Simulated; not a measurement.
**RaS (WC type): response to moved atoms and strain**

Aim: move atoms of RaS (WC type) or strain its cell, and read the forces, the stress and the rise in energy. The cell was built by placing the elements on the sites of a structure type; the runs don't test whether it is the stable form.

Method: DFT r²SCAN, scalar-relativistic, plane waves, PAW.

2 further runs of the same task are left out: 1 that didn't finish, 1 set aside as unsound or not needed.

**1. The structure to begin with**

It takes space group P-6m2 (No. 187, hexagonal). The conventional cell has a = 4.485 Å, b = 4.485 Å, c = 4.092 Å, α = 90.00°, β = 90.00°, γ = 120.00°. Ra (site symmetry -6m2) has 6 S at 3.30 Å as nearest neighbours. Around S (site symmetry -6m2) lie 6 Ra at 3.30 Å.

Coordinates:

```cif
data_structure
_symmetry_space_group_name_H-M 'P 1'
_symmetry_Int_Tables_number 1
_cell_length_a 4.4848
_cell_length_b 4.4848
_cell_length_c 4.0919
_cell_angle_alpha 90.000
_cell_angle_beta 90.000
_cell_angle_gamma 120.000
_cell_volume 71.27
loop_
_atom_site_label
_atom_site_type_symbol
_atom_site_fract_x
_atom_site_fract_y
_atom_site_fract_z
_atom_site_occupancy
Ra1 Ra 0.00000 0.00000 0.00000 1
S1 S 0.66667 0.33333 0.50000 1
```

An earlier run at r²SCAN left this cell at 35.637 Å³/atom and -0.01 GPa (6×6×6 mesh).

The changes: atom 2 (S) moved 0.08 Å along z; strain e6 = -0.01, atoms carried along; all atoms moved at random (σ = 0.15 Å), cell strained at random (1 %).

**2. Atom 2 (S) moved 0.08 Å along z**

Contents of input.yaml:

```yaml
crystal:
  lattice:
    - [4.4847563236, 0.0, 0.0]
    - [-2.2423781618, 3.883912906, 0.0]
    - [0.0, 0.0, 4.0919199607]
  atoms:
    - { symbol: Ra, position: [0.0, 0.0, 0.0] }
    - { symbol: S, position: [0.6666666667, 0.3333333333, 0.5195507245] }
basis:
  ecutwfc: 600
  ecutrho_ratio: 5
kpoints:
  mp_grid: { grid: [6, 6, 6] }
hamiltonian:
  xc: r2scan
scf:
  occupations: { method: gaussian, width: 0.05 }
output:
  forces: true
  stress: true
  eigenvalues: true
  write_density: true
  write_potential: true
  elf: true
  volumetric_format: npy
```

Command:

```sh
> dft run input.yaml --threads 2 --pin off --max-ram 3072MiB --backend cpu --events-out ev --progress --plain --runs-dir out
```

Standard output:

```text
Warning: RAYON_NUM_THREADS=2 ignored (pool sized by the plan → 2); use --threads N
Engine: dft, aarch64-unknown-linux-gnu
Pseudopotentials: kind: paw
Pseudopotential: Ra, paw, valence charge 20, recommended cutoff 540 eV (normal), Ra.paw
Pseudopotential: S, paw, valence charge 6, recommended cutoff 500 eV (meta_gga), S.paw
Functional definition: r2SCAN
  parameter k0 = 0.174
  parameter k1 = 0.065
  parameter a1 = 4.9479
  exchange = r2scan_x(k0 = k0, k1 = k1, a1 = a1)
  correlation = r2scan_c
Crystal: 2 atoms, lattice volume = 71.275 Å³
Basis set: ecut = 600 eV, 2363 PW (Γ), exchange–correlation on 180×180×160 points (64 copies of the dense FFT grid, shifted against one another)
Bands: 17, of which v1, the nominal top of the filled ones, is band 13 counted from 1 (12 counted from 0)
Symmetry: 6 space group operations
Space group: P3m1 (ITA 156), of the structure as read, at distance tolerance 4.1e-5 Å
k-points: 34 of 216 (time reversal used)
Non-local potential: Ra, projectors of the file, l = 0: 3, l = 1: 3, l = 2: 3, l = 3: 3
Non-local potential: S, projectors of the file, l = 0: 2, l = 1: 2, l = 2: 2
PAW form: soft (Blöchl's): semilocal exchange-correlation on the pseudo side does not see the compensation charge
PAW frozen core: Ra, regenerated for the run's functional (the file was generated under x = pbe(κ = 0.804, μ = 0.2195149727645171), c = pbe(β = 0.06672455060314922))
PAW frozen core: S, regenerated for the run's functional (the file was generated under x = pbe(κ = 0.804, μ = 0.2195149727645171), c = pbe(β = 0.06672455060314922))
PAW one-centre angular grid: Ra, 590 points (default); XC on its mesh's 661 points in the sphere
PAW one-centre angular grid: S, 302 points (default); XC on 160 Gauss nodes
Initial density: superposition of atomic densities (chi_scale 0.1, normalization cell, long waves kept (reshape's long-wave potential 0.00 eV rms))
Initial wavefunctions: pseudopotential atomic-orbital guess
Functional: x = r2scan, c = r2scan; τ floored in thin density (d = 2e-4 eV/Å³)
iter 1 solved again at ethr=2.31e-3 eV; its pass at ethr=3.10e-3 eV (dr2=6.02e-1 eV) is discarded
SCF iter   1: F=—  HF=-16277.489877 eV  |F-HF|=—  |Δ(HF+E_count)|=         —  Δρ=2.32e-2  dr2=6.04e-1  dr2_τ=3.76e-3  ethr=2.31e-3  ⟨swp⟩=1.0  Hψ=4719  notcnv=0
preconditioner: auto → Resta (q_TF=auto, 2.306 Å⁻¹)  ε∞=2.9  [insulator: Δε(μ)=2.200 eV  Ē_g=12.007 eV  σ=0.050 eV  W_gap=1.00  n_scr=20 (ndim 8)  ℏωp=16.5 eV  f_vac=0.000  D(μ)=0.00/eV (n_scr^D=0)  ε∞_Penn≈2.9]
SCF iter   2: F=—  HF=-16277.498939 eV  |F-HF|=—  |Δ(HF+E_count)|=   9.06e-3  Δρ=1.31e-2  dr2=2.05e-1  dr2_τ=2.35e-3  ethr=2.31e-3  ⟨swp⟩=3.7  Hψ=1017  notcnv=0
SCF iter   3: F=—  HF=-16277.518026 eV  |F-HF|=—  |Δ(HF+E_count)|=   1.91e-2  Δρ=3.12e-3  dr2=1.03e-2  dr2_τ=1.05e-3  ethr=7.88e-4  ⟨swp⟩=3.0  Hψ=1044  notcnv=0
SCF iter   4: F=—  HF=-16277.520634 eV  |F-HF|=—  |Δ(HF+E_count)|=   2.61e-3  Δρ=8.42e-4  dr2=6.34e-4  dr2_τ=2.85e-5  ethr=3.96e-5  ⟨swp⟩=2.2  Hψ=912  notcnv=0
SCF iter   5: F=—  HF=-16277.521046 eV  |F-HF|=—  |Δ(HF+E_count)|=   4.12e-4  Δρ=1.84e-4  dr2=2.80e-5  dr2_τ=1.79e-6  ethr=2.44e-6  ⟨swp⟩=2.0  Hψ=836  notcnv=0
SCF iter   6: F=—  HF=-16277.521064 eV  |F-HF|=—  |Δ(HF+E_count)|=   1.79e-5  Δρ=2.56e-5  dr2=4.20e-7  dr2_τ=2.60e-8  ethr=1.08e-7  ⟨swp⟩=2.0  Hψ=850  notcnv=0
SCF iter   7: F=-16277.521065 eV  HF=-16277.521065 eV  |F-HF|=7.32e-9  |Δ(HF+E_count)|=   5.89e-7  Δρ=4.45e-6  dr2=1.59e-8  dr2_τ=8.47e-10  ethr=3.85e-10  ⟨swp⟩=12.1  Hψ=5160  notcnv=0
SCF 1 converged in 7 iterations: F = -16277.521065 eV  dr2 = 1.59e-8
SCF converged after 7 iterations
Free energy (F): -16277.521065 eV
Harris-Foulkes:  -16277.521065 eV  (|F-HF|=7.32e-9)
Internal energy: -16277.521065 eV  (E = F + TS)
E sigma→0 (E₀):  -16277.521065 eV
Fermi energy:    8.563088 eV
--- Per-component energies (eV) ---
  E_band       = -596.598031
  E_kinetic    = 431.831754
  E_local      = -3242.379776  (includes V_loc(G=0)·N_el)
  E_nonlocal   = 510.824476
  E_hartree    = 1216.196344
  E_xc         = -679.344165
  E_vxc        = -315.262363  (∫ρ·V_xc dr)
  E_paw        = -12059.477748  (= ΣΔE_a)
  E_vpaw       = -432.269299  (= ΣTr[D̂ρ^β])
  E_aug_tail   = 0.000227  (compensation charges beyond the density's cutoff)
  E_vtau       = 18.264793  (kinetic-family band-sum trace: ∫τ·v_τ [+ j·A + Jᵃ·Aᵃ] dr)
  E_ewald      = -2455.438359
  E_core_change = 0.266183  (= ΣΔE_core)
  E_smearing   = -0.000000  (= −TS)
  E_closure    = -0.000000  (closes the sum)
  Σ components = -16277.521065   (vs F -16277.521065, Δ=0.00e0)
--- Forces (eV/Å), atoms counted from 1 ---
  atom   1  Ra    -0.00000000    -0.00000000     0.15803242
  atom   2  S      0.00000000     0.00000000    -0.15802143
  max |Σ_I F_I| component: 1.10e-5 eV/Å
--- Stress (GPa, compression-positive) ---
        0.067484       0.000000       0.000000
        0.000000       0.067484       0.000000
        0.000000       0.000000       0.041641
  P = ⅓ Tr σ = 0.0589 GPa (0.589 kbar)
--- Band table (eV; the first three rows and the last of 34) ---
  k-point 0: bands = ["-56.3968", "-56.3968", "-56.3849", "-56.3790", "-56.3790", "-21.9294", "-3.7387", "-3.1378", "-3.1378", "-2.9614", "6.6139", "6.6139", "7.3239", "9.8023", "10.4713", "13.6177", "13.6177"]
  k-point 1: bands = ["-56.3968", "-56.3968", "-56.3848", "-56.3790", "-56.3790", "-21.9181", "-4.2164", "-3.1078", "-3.1078", "-2.5341", "6.5208", "6.6312", "6.6312", "10.5388", "11.1634", "12.7788", "12.7788"]
  k-point 2: bands = ["-56.3967", "-56.3967", "-56.3845", "-56.3790", "-56.3790", "-21.8955", "-4.7860", "-3.0466", "-3.0466", "-2.0346", "5.4266", "6.6500", "6.6500", "11.6071", "12.1437", "12.1437", "12.9609"]
  k-point 33: bands = ["-56.3967", "-56.3967", "-56.3844", "-56.3791", "-56.3791", "-21.8531", "-3.7494", "-3.6510", "-3.4102", "-3.3347", "5.4014", "6.2089", "7.1728", "12.0543", "13.5570", "13.7681", "14.0586"]
```

Run time: 18 s. Hardware: 2 threads of Arm Neoverse N1, shared host; peak memory 0.74 GiB.

In short: volume 35.637 Å³/atom, pressure 0.06 GPa, gap on the mesh 2.48 eV.

Forces on the atoms, as numbers:

```
atom  x (eV/Å)  y (eV/Å)  z (eV/Å)
 Ra1     0.000     0.000     0.158
  S2     0.000     0.000    -0.158
```

Density in a lattice plane of the grid's cell (edges 4.48 and 4.09 Å, at 0.000 of the third edge), which holds Ra.

Values in e/Å³, 10 rows by 12 columns:
```
 8.42  6.42  1.64  0.47  0.12  0.05  0.04  0.05  0.12  0.47  1.64  6.42
 1.39  1.40  0.63  0.22  0.09  0.07  0.07  0.07  0.09  0.22  0.63  1.40
 0.30  0.33  0.18  0.10  0.09  0.11  0.12  0.11  0.09  0.10  0.18  0.33
 0.05  0.08  0.06  0.08  0.12  0.16  0.19  0.16  0.12  0.08  0.06  0.08
 0.02  0.04  0.05  0.07  0.12  0.18  0.21  0.18  0.12  0.07  0.05  0.04
 0.05  0.08  0.06  0.07  0.10  0.14  0.16  0.14  0.10  0.07  0.06  0.08
 0.30  0.34  0.18  0.10  0.08  0.09  0.10  0.09  0.08  0.10  0.18  0.34
 1.38  1.39  0.63  0.22  0.08  0.05  0.05  0.05  0.08  0.22  0.63  1.39
 8.42  6.42  1.64  0.47  0.12  0.04  0.03  0.04  0.12  0.47  1.64  6.42
41.22  9.20  2.22  0.55  0.13  0.05  0.04  0.05  0.13  0.55  2.22  9.21
```
Columns run along the first of these edges and rows up along the second, over one cell in 12 and 10 even steps from the bottom left corner. Atoms in the plane (fractional): Ra at (1.00, 0.00).

ELF in the same plane.

Ten even steps from '0' (0.00) to '9' (0.77):
```
001589973100000137998510
225789852000100025898752
678998631112321113689987
999986311135553111368999
998753112367776321135789
765311114688988641111356
221000136899999863100012
000001357899999875310000
000001367999999976310000
000001257899999875210000
221100135789998753100112
765321013578887531012356
998753111246664211135789
999986411123432111468999
678998631001110013689987
224789862000000026898752
001589973100000137998510
000479974100000147997400
```
Columns run along the first of these edges and rows up along the second, over one cell in 24 and 18 even steps from the bottom left corner. Atoms in the plane (fractional): Ra at (1.00, 0.00).

Both are smooth fields of the valence electrons: close to the nuclei they are not physical.

Outside the cores ELF peaks at 0.87 in the shell around S, 0.9 Å from S; 0.77 beside Ra, off the lines to its neighbours, 1.2 Å from Ra.

ELF in the plane through atom 1 (Ra) and two of its nearest S neighbours, 7.2 Å on a side, that atom in the middle and its first bond to the right.

Values, 10 rows by 13 columns:
```
0.46 0.07 0.63 0.39 0.47 0.86 0.39 0.71 0.83 0.37 0.03 0.01 0.01
0.53 0.17 0.66 0.35 0.45 0.86 0.60 0.78 0.82 0.43 0.03 0.01 0.01
0.51 0.67 0.49 0.05 0.16 0.53 0.66 0.65 0.44 0.06 0.04 0.13 0.08
0.05 0.02 0.03 0.02 0.11 0.45 0.55 0.43 0.08 0.12 0.64 0.79 0.78
0.07 0.02 0.03 0.05 0.68 0.58 0.08 0.60 0.52 0.31 0.85 0.58 0.68
0.03 0.05 0.07 0.05 0.61 0.59 0.09 0.57 0.49 0.31 0.85 0.58 0.65
0.23 0.59 0.69 0.51 0.10 0.48 0.70 0.61 0.11 0.13 0.55 0.71 0.71
0.42 0.78 0.84 0.81 0.56 0.06 0.03 0.03 0.02 0.05 0.33 0.49 0.40
0.24 0.69 0.80 0.76 0.55 0.10 0.02 0.04 0.04 0.59 0.67 0.17 0.53
0.06 0.11 0.26 0.27 0.13 0.02 0.04 0.06 0.04 0.53 0.63 0.07 0.45
```
Atoms in the plane (Å from the middle): S (3.3, 0.0), Ra (3.1, -3.2), S (0.2, 3.2), Ra (0.0, 0.0), Ra (-3.1, 3.2).

**3. Strain e6 = -0.01, atoms carried along**

Contents of input.yaml:

```yaml
crystal:
  lattice:
    - [4.4847563236, -0.0224237816, 0.0]
    - [-2.2617977263, 3.8951247968, 0.0]
    - [0.0, 0.0, 4.0919199607]
  atoms:
    - { symbol: Ra, position: [0.0, 0.0, 0.0] }
    - { symbol: S, position: [0.6666666667, 0.3333333333, 0.5] }
basis:
  ecutwfc: 600
  ecutrho_ratio: 5
kpoints:
  mp_grid: { grid: [6, 6, 6] }
hamiltonian:
  xc: r2scan
scf:
  occupations: { method: gaussian, width: 0.05 }
output:
  forces: true
  stress: true
  eigenvalues: true
```

Command:

```sh
> dft run input.yaml --threads 2 --pin off --max-ram 3072MiB --backend cpu --events-out ev --progress --plain --runs-dir out
```

Standard output:

```text
Warning: RAYON_NUM_THREADS=2 ignored (pool sized by the plan → 2); use --threads N
Engine: dft, aarch64-unknown-linux-gnu
Pseudopotentials: kind: paw
Pseudopotential: Ra, paw, valence charge 20, recommended cutoff 540 eV (normal), Ra.paw
Pseudopotential: S, paw, valence charge 6, recommended cutoff 500 eV (meta_gga), S.paw
Functional definition: r2SCAN
  parameter k0 = 0.174
  parameter k1 = 0.065
  parameter a1 = 4.9479
  exchange = r2scan_x(k0 = k0, k1 = k1, a1 = a1)
  correlation = r2scan_c
Crystal: 2 atoms, lattice volume = 71.273 Å³
Basis set: ecut = 600 eV, 2355 PW (Γ), exchange–correlation on 180×180×160 points (64 copies of the dense FFT grid, shifted against one another)
Bands: 17, of which v1, the nominal top of the filled ones, is band 13 counted from 1 (12 counted from 0)
Symmetry: 2 space group operations
Space group: Pm (ITA 6), of the structure as read, at distance tolerance 4.1e-5 Å
k-points: 80 of 216 (time reversal used)
Non-local potential: Ra, projectors of the file, l = 0: 3, l = 1: 3, l = 2: 3, l = 3: 3
Non-local potential: S, projectors of the file, l = 0: 2, l = 1: 2, l = 2: 2
PAW form: soft (Blöchl's): semilocal exchange-correlation on the pseudo side does not see the compensation charge
PAW frozen core: Ra, regenerated for the run's functional (the file was generated under x = pbe(κ = 0.804, μ = 0.2195149727645171), c = pbe(β = 0.06672455060314922))
PAW frozen core: S, regenerated for the run's functional (the file was generated under x = pbe(κ = 0.804, μ = 0.2195149727645171), c = pbe(β = 0.06672455060314922))
PAW one-centre angular grid: Ra, 590 points (default); XC on its mesh's 661 points in the sphere
PAW one-centre angular grid: S, 302 points (default); XC on 160 Gauss nodes
Initial density: superposition of atomic densities (chi_scale 0.1, normalization cell, long waves kept (reshape's long-wave potential 0.00 eV rms))
Initial wavefunctions: pseudopotential atomic-orbital guess
Functional: x = r2scan, c = r2scan; τ floored in thin density (d = 2e-4 eV/Å³)
iter 1 solved again at ethr=2.30e-3 eV; its pass at ethr=3.10e-3 eV (dr2=5.98e-1 eV) is discarded
SCF iter   1: F=—  HF=-16277.494526 eV  |F-HF|=—  |Δ(HF+E_count)|=         —  Δρ=2.32e-2  dr2=6.00e-1  dr2_τ=3.65e-3  ethr=2.30e-3  ⟨swp⟩=1.0  Hψ=11151  notcnv=0
preconditioner: auto → Resta (q_TF=auto, 2.306 Å⁻¹)  ε∞=2.9  [insulator: Δε(μ)=2.147 eV  Ē_g=12.007 eV  σ=0.050 eV  W_gap=1.00  n_scr=20 (ndim 8)  ℏωp=16.5 eV  f_vac=0.000  D(μ)=0.00/eV (n_scr^D=0)  ε∞_Penn≈2.9]
SCF iter   2: F=—  HF=-16277.504768 eV  |F-HF|=—  |Δ(HF+E_count)|=   1.02e-2  Δρ=1.31e-2  dr2=2.04e-1  dr2_τ=2.35e-3  ethr=2.30e-3  ⟨swp⟩=3.7  Hψ=2389  notcnv=0
SCF iter   3: F=—  HF=-16277.523955 eV  |F-HF|=—  |Δ(HF+E_count)|=   1.92e-2  Δρ=3.12e-3  dr2=1.03e-2  dr2_τ=1.07e-3  ethr=7.86e-4  ⟨swp⟩=3.0  Hψ=2453  notcnv=0
SCF iter   4: F=—  HF=-16277.526557 eV  |F-HF|=—  |Δ(HF+E_count)|=   2.60e-3  Δρ=8.46e-4  dr2=6.35e-4  dr2_τ=2.77e-5  ethr=3.95e-5  ⟨swp⟩=2.2  Hψ=2118  notcnv=0
SCF iter   5: F=—  HF=-16277.526970 eV  |F-HF|=—  |Δ(HF+E_count)|=   4.13e-4  Δρ=1.82e-4  dr2=2.71e-5  dr2_τ=1.73e-6  ethr=2.44e-6  ⟨swp⟩=2.0  Hψ=1972  notcnv=0
SCF iter   6: F=—  HF=-16277.526989 eV  |F-HF|=—  |Δ(HF+E_count)|=   1.92e-5  Δρ=2.53e-5  dr2=4.07e-7  dr2_τ=2.54e-8  ethr=1.04e-7  ⟨swp⟩=2.0  Hψ=2000  notcnv=0
SCF iter   7: F=-16277.526990 eV  HF=-16277.526990 eV  |F-HF|=8.82e-9  |Δ(HF+E_count)|=   5.86e-7  Δρ=3.83e-6  dr2=1.35e-8  dr2_τ=5.67e-10  ethr=3.85e-10  ⟨swp⟩=7.9  Hψ=8039  notcnv=0
SCF 1 converged in 7 iterations: F = -16277.526990 eV  dr2 = 1.35e-8
SCF converged after 7 iterations
Free energy (F): -16277.526990 eV
Harris-Foulkes:  -16277.526990 eV  (|F-HF|=8.82e-9)
Internal energy: -16277.526990 eV  (E = F + TS)
E sigma→0 (E₀):  -16277.526990 eV
Fermi energy:    8.566600 eV
--- Per-component energies (eV) ---
  E_band       = -596.628007
  E_kinetic    = 431.786570
  E_local      = -3241.467301  (includes V_loc(G=0)·N_el)
  E_nonlocal   = 510.813970
  E_hartree    = 1215.741482
  E_xc         = -679.330083
  E_vxc        = -315.240820  (∫ρ·V_xc dr)
  E_paw        = -12059.474711  (= ΣΔE_a)
  E_vpaw       = -432.266156  (= ΣTr[D̂ρ^β])
  E_aug_tail   = 0.000227  (compensation charges beyond the density's cutoff)
  E_vtau       = 18.263301  (kinetic-family band-sum trace: ∫τ·v_τ [+ j·A + Jᵃ·Aᵃ] dr)
  E_ewald      = -2455.863329
  E_core_change = 0.266183  (= ΣΔE_core)
  E_smearing   = -0.000000  (= −TS)
  E_closure    = 0.000000  (closes the sum)
  Σ components = -16277.526990   (vs F -16277.526990, Δ=0.00e0)
--- Forces (eV/Å), atoms counted from 1 ---
  atom   1  Ra    -0.01907402    -0.00036186     0.00000000
  atom   2  S      0.01906854     0.00036197     0.00000000
  max |Σ_I F_I| component: 5.47e-6 eV/Å
--- Stress (GPa, compression-positive) ---
       -0.006011       0.167781       0.000000
        0.167781      -0.002892       0.000000
        0.000000       0.000000      -0.027437
  P = ⅓ Tr σ = -0.0121 GPa (-0.121 kbar)
--- Band table (eV; the first three rows and the last of 80) ---
  k-point 0: bands = ["-56.4011", "-56.4010", "-56.3885", "-56.3830", "-56.3826", "-21.9324", "-3.7194", "-3.1417", "-3.1368", "-2.9803", "6.6050", "6.6396", "7.3476", "9.7856", "10.4573", "13.5687", "13.6634"]
  k-point 1: bands = ["-56.4011", "-56.4010", "-56.3884", "-56.3830", "-56.3826", "-21.9212", "-4.2089", "-3.1122", "-3.1072", "-2.5395", "6.5310", "6.6244", "6.6552", "10.5428", "11.1420", "12.7353", "12.8157"]
  k-point 2: bands = ["-56.4011", "-56.4010", "-56.3882", "-56.3830", "-56.3826", "-21.8985", "-4.7828", "-3.0510", "-3.0460", "-2.0340", "5.4290", "6.6474", "6.6698", "11.6096", "12.0971", "12.1845", "12.9471"]
  k-point 79: bands = ["-56.4011", "-56.4009", "-56.3880", "-56.3830", "-56.3827", "-21.8604", "-4.1270", "-3.6564", "-3.1468", "-3.0590", "5.9540", "6.2036", "6.3419", "11.4383", "12.7999", "15.4966", "15.5952"]
```

It took 32 s on 2 threads of Arm Neoverse N1, shared host; peak memory 0.78 GiB.

Read off: volume 35.636 Å³/atom, pressure -0.01 GPa, mesh gap 2.44 eV.

**4. All atoms moved at random (σ = 0.15 Å), cell strained at random (1 %)**

Contents of input.yaml:

```yaml
crystal:
  lattice:
    - [4.4111840632, 0.0126885203, -0.0681617864]
    - [-2.1946034507, 3.8507762193, 0.0402489833]
    - [-0.0621912439, 0.0064984287, 4.1054366792]
  atoms:
    - { symbol: Ra, position: [-0.0221258632, -0.048636376, 0.0034507935] }
    - { symbol: S, position: [0.6887925299, 0.3819697094, 0.4965492065] }
basis:
  ecutwfc: 600
  ecutrho_ratio: 5
kpoints:
  mp_grid: { grid: [6, 6, 6] }
hamiltonian:
  xc: r2scan
scf:
  occupations: { method: gaussian, width: 0.05 }
output:
  forces: true
  stress: true
  eigenvalues: true
```

Command:

```sh
> dft run input.yaml --threads 2 --pin off --max-ram 3072MiB --backend cpu --events-out ev --progress --plain --runs-dir out
```

Standard output, shortened:

```text
Warning: RAYON_NUM_THREADS=2 ignored (pool sized by the plan → 2); use --threads N
[...]
Pseudopotentials: kind: paw
Pseudopotential: Ra, paw, valence charge 20, recommended cutoff 540 eV (normal), Ra.paw
Pseudopotential: S, paw, valence charge 6, recommended cutoff 500 eV (meta_gga), S.paw
Functional definition: r2SCAN
[...]
Crystal: 2 atoms, lattice volume = 69.835 Å³
Basis set: ecut = 600 eV, 2325 PW (Γ), exchange–correlation on 160×160×160 points (64 copies of the dense FFT grid, shifted against one another)
Bands: 17, of which v1, the nominal top of the filled ones, is band 13 counted from 1 (12 counted from 0)
Symmetry: 1 space group operations
Space group: P1 (ITA 1), of the structure as read, at distance tolerance 4.1e-5 Å
k-points: 112 of 216 (time reversal used)
[...]
SCF iter   1: F=—  HF=-16277.304940 eV  |F-HF|=—  |Δ(HF+E_count)|=         —  Δρ=2.43e-2  dr2=6.73e-1  dr2_τ=6.03e-3  ethr=2.58e-3  ⟨swp⟩=1.0  Hψ=15754  notcnv=0
[...]
SCF iter   7: F=-16277.318691 eV  HF=-16277.318691 eV  |F-HF|=1.81e-8  |Δ(HF+E_count)|=   5.95e-7  Δρ=9.32e-6  dr2=4.88e-8  dr2_τ=4.29e-9  ethr=3.85e-10  ⟨swp⟩=8.4  Hψ=11725  notcnv=0
[...]
SCF converged after 7 iterations
Free energy (F): -16277.318691 eV
[...]
E sigma→0 (E₀):  -16277.318691 eV
Fermi energy:    8.738730 eV
[...]
--- Forces (eV/Å), atoms counted from 1 ---
  atom   1  Ra    -0.01143200     1.19276392    -0.11160940
  atom   2  S      0.01143513    -1.19261754     0.11159522
[...]
--- Stress (GPa, compression-positive) ---
        0.235456       0.081921       0.022623
        0.081921       3.983845      -0.454329
        0.022623      -0.454329       2.634880
  P = ⅓ Tr σ = 2.2847 GPa (22.847 kbar)
--- Band table (eV; the first three rows and the last of 112) ---
  k-point 0: bands = ["-56.0582", "-56.0517", "-56.0406", "-56.0241", "-56.0131", "-21.6128", "-3.7883", "-2.8388", "-2.7211", "-2.6088", "6.7729", "6.9511", "7.4774", "10.0000", "10.6710", "13.3023", "14.7025"]
[...]
```

It took 45 s on 2 threads of Arm Neoverse N1, shared host; peak memory 0.72 GiB.

In short: volume 34.917 Å³/atom, pressure 2.28 GPa, mesh gap 2.52 eV.

Forces on the atoms, as numbers:

```
atom  x (eV/Å)  y (eV/Å)  z (eV/Å)
 Ra1    -0.011     1.193    -0.112
  S2     0.011    -1.193     0.112
```

**5. The distortions side by side**

| change | change of free energy (meV/atom) | largest force (eV/Å) | largest change of stress (GPa) |
| --- | --- | --- | --- |
| atom 2 (S) moved 0.08 Å along z | 3.15 | 0.158 | 0.07 |
| strain e6 = -0.01, atoms carried along | 0.19 | 0.019 | 0.17 |
| all atoms moved at random (σ = 0.15 Å), cell strained at random (1 %) | 104.34 | 1.198 | 3.99 |

Moving atom 2 by 0.08 Å meets a restoring force of 0.158 eV/Å along the move, a force constant of about 2.0 eV/Å². The strain e6 = -0.01 changes that stress component by +0.17 GPa (compression positive), a ratio of 17 GPa; that is a secant over a finite strain with the atoms carried along, not the elastic constant. No change lowers the energy by more than 0.5 meV/atom; other distortions weren't tried. Spin–orbit coupling is left out, though the cell holds Ra; in elements this heavy it can shift levels and gaps by tenths of an eV.

These are semilocal Kohn-Sham gaps, which aren't the measured quantity. Such gaps usually fall short of the measured ones.
